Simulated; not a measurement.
The elements of this relaxed trial crystal are hidden behind letters.

```
lattice vectors (Å)
   4.9794    0.0000    0.0000
   0.0000    4.9794    0.0000
   0.0000    0.0000    4.9794
fractional positions
X 0.0000 0.5000 0.5000
X 0.5000 0.5000 0.0000
X 0.5000 0.0000 0.5000
Z 0.0000 0.0000 0.0000
Q 0.5000 0.5000 0.5000
```

The calculation used DFT PBE, scalar-relativistic, plane waves, PAW. Cutoff 420 eV, Γ-centred 8×8×8 mesh (5-atom cell), Gaussian smearing of 0.10 eV, collinear spin.

| Item | Value |
| --- | --- |
| Space group | Pm-3m (No. 221) |
| Conventional cell | a = 4.979 Å |
| Volume per atom | 24.69 Å³ |
| Density | 8.05 g/cm³ |
| Energy over the elements | −0.46 eV/atom |
| Gap on the 8×8×8 mesh of the 5-atom cell | 0 eV (a metal) |
| Net moment per atom | 4.24 μB |

Energies are uncorrected and count from the elements' standard states at the same level.

Q: X is a lanthanide, Z is a p-block element of period 5 and Q is a p-block element of period 2. Which elements are they?

A: X = Gd, Z = In, Q = C, so the formula is Gd3InC, here in the antiperovskite type. Density times volume gives a mean mass of 8.05 × 24.69/1.6605 = 119.7 u per atom, and this set has 119.7 u. Gd is surrounded by 2 C at 2.49 Å, 4 In at 3.52 Å and 8 Gd at 3.52 Å; In has 12 Gd at 3.52 Å; C is surrounded by 6 Gd at 2.49 Å. Other sets within the hints have nearly the same mass, so mass alone doesn't settle it; this one was computed.

The 4f shell of Gd is treated without a Hubbard U, which places its levels poorly. Another magnetic order may lie lower. A later test with randomly moved atoms came back to the same energy, though modes that don't fit the test's cell weren't probed.

Wall time of the runs with 5 atoms in the input, where recorded: PBE single point, 6.8 s; PBE cell relaxation, 29 s. They ran on 4 threads of Intel Xeon Platinum 8375C (Ice Lake). Launch command: `dft run input.yaml --threads 4 --pin off --max-ram 8192MiB --backend cpu --events-out ev --progress --plain --runs-dir out`. This isn't a like-for-like benchmark. The hosts were shared with other jobs. The program was a development build.
